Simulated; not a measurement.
# TiAs2 (CdI2 type): other levels of theory at one geometry

One table from this session's results is given with a row withheld; the runs are named, their logs left out.

Computed with an electronic-structure code (DFT at several levels, plane waves, PAW, unless a step's input says otherwise).

3 further runs of the same task are left out: 2 that didn't finish, 1 set aside as unsound or not needed. Runs told in other sessions of the task aren't counted.

### The structure to begin with

The structure is trigonal, space group P-3m1 (No. 164). The conventional cell has a = 3.200 Å, b = 3.200 Å, c = 6.107 Å, α = 90.00°, β = 90.00°, γ = 120.00°. Ti (site symmetry -3m) is surrounded by 6 As at 2.62 Å. As (site symmetry 3m) has 3 Ti at 2.62 Å in its first shell of neighbours.

Structure file:

```cif
data_structure
_symmetry_space_group_name_H-M 'P-3m1'
_symmetry_Int_Tables_number 164
_cell_length_a 3.1998
_cell_length_b 3.1998
_cell_length_c 6.1075
_cell_angle_alpha 90.000
_cell_angle_beta 90.000
_cell_angle_gamma 120.000
_cell_volume 54.15
loop_
_atom_site_label
_atom_site_type_symbol
_atom_site_symmetry_multiplicity
_atom_site_Wyckoff_symbol
_atom_site_fract_x
_atom_site_fract_y
_atom_site_fract_z
_atom_site_occupancy
Ti1 Ti 1 a 0.00000 0.00000 0.00000 1
As1 As 2 d 0.33333 0.66667 0.30411 1
```

This cell comes from an earlier session at PBE: 18.051 Å³/atom at 0.00 GPa, on a 12×12×6 mesh, a metal on this mesh.

Levels to run: PBE+SOC; r²SCAN; PBEsol; LDA. Hardware: 2 threads of Arm Neoverse V1, shared host.

The first run:

File input.yaml:

```yaml
crystal:
  lattice:
    - [3.1997750203, 0.0, 0.0]
    - [-1.5998875101, 2.771086454, 0.0]
    - [0.0, 0.0, 6.107474573]
  atoms:
    - { symbol: Ti, position: [0.0, 0.0, 0.0] }
    - { symbol: As, position: [0.3333333333, 0.6666666667, 0.3041090779] }
    - { symbol: As, position: [0.6666666667, 0.3333333333, 0.6958909221] }
basis:
  ecutwfc: 420
  ecutrho_ratio: 4
kpoints:
  mp_grid: { grid: [12, 12, 6] }
hamiltonian:
  xc: pbe
scf:
  occupations: { method: gaussian, width: 0.05 }
output:
  forces: true
  stress: true
  eigenvalues: true
  populations: true
  dos: { projected: true, de: 0.02 }
  write_density: true
  write_potential: true
  elf: true
  volumetric_format: npy
magnetization:
  noncollinear: true
  spin_orbit: true
```

The run is started by

```sh
dft run input.yaml --threads 2 --pin off --max-ram 2662MiB --backend cpu --events-out ev --progress --plain --runs-dir out
```

Steps of the session up to this table: PBE+SOC; r²SCAN; PBEsol; LDA.

One of the session's tables, all rows but one given; the rest of the session is left out.

| level | pressure (GPa) |
| --- | --- |
| PBE | 0.0 |
| LDA | -7.0 |
| PBEsol | -4.5 |
| PBE+SOC | 0.0 |
| r²SCAN | ? |

Q: Estimate the row for r²SCAN from the others.

As computed: pressure (GPa): -1.0. In the column «pressure (GPa)» it lies between PBEsol (-4.5) and PBE (0.0).

The pressure runs from -7.0 GPa (LDA) to 0.0 GPa (PBE+SOC); a negative pressure means that level wants a smaller cell, a positive one a larger cell. Total energies of different levels have different zeros and can't be compared.

Wall time of the runs with 3 atoms in the input: LDA single point, 4.6 s; PBEsol single point, 4.7 s; r2SCAN single point, 12 s; PBE single point, 25 s; PBE single point with spin-orbit coupling, 44 s. They ran on 2 threads of Arm Neoverse V1. The times give a sense of scale, and aren't a controlled comparison. The machines were shared with other jobs. The program was a development build.
